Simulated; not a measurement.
The calculation used an electronic-structure code, DFT PBE, scalar-relativistic, plane waves, PAW. All cells share a 420 eV cutoff and Γ-centred k meshes spaced at most about 0.3 Å⁻¹ (about 0.25 or finer for metals, 2π included). No spin polarisation.

Temperature and zero-point effects are left out.

Two forms of La6N were relaxed alike.

A.

```xyz
14
Lattice="6.5917 0.0000 0.0000 -3.2959 5.7086 0.0000 0.0000 0.0000 12.3979" Properties=species:S:1:pos:R:3 pbc="T T T"
La    2.2553    3.7122    7.8695
La    4.3364    3.7122   10.7273
La    5.3831    1.8994    7.8695
La    1.2086    1.8994   10.7273
La    2.2492    0.0970    7.8695
La    4.3425    0.0970   10.7273
La   -1.0467    5.6116    1.6706
La   -2.0872    3.8092    4.5284
La    1.0467    5.6116    4.5284
La   -1.0406    1.9964    1.6706
La    2.0872    3.8092    1.6706
La    1.0406    1.9964    4.5284
N     3.2959    1.9029    9.2984
N     0.0000    3.8057    3.0995
```

B.

```xyz
7
Lattice="6.6222 0.0000 0.0000 -3.3111 5.7350 0.0000 0.0000 0.0000 6.1490" Properties=species:S:1:pos:R:3 pbc="T T T"
La    2.0919    0.0000    1.4234
La   -1.0459    1.8116    1.4234
La    2.2652    3.9234    1.4234
La   -2.2652    3.9234    4.7257
La    4.5303    0.0000    4.7257
La    1.0459    1.8116    4.7257
N     0.0000    0.0000    0.0000
```

Task: Which form is favoured at zero pressure, and by what margin per atom?

Result: They are level within the accuracy (3 meV/atom apart, with A the lower in these runs). A has space group P-31c (No. 163), 33.3 Å³/atom and no gap on its mesh; B has space group P-31m (No. 162), 33.4 Å³/atom and no gap. In A, around La lie 1 N at 2.53 Å and 12 La at 3.54–4.03 Å; N has 6 La at 2.53 Å. In B, around La lie 1 N at 2.53 Å and 12 La at 3.53–4.11 Å; N has 6 La at 2.53 Å. Both come from invented guesses. The lowest form computed isn't among them: it has space group P-3m1 (No. 164), 32.3 Å³/atom and lies 29 meV/atom below the best shown.

For metals, differences of a few meV/atom aren't resolved. Cells relaxed within their symmetry can be saddle points. Some candidate types were left out of the draw beforehand, so a known form may be missing.
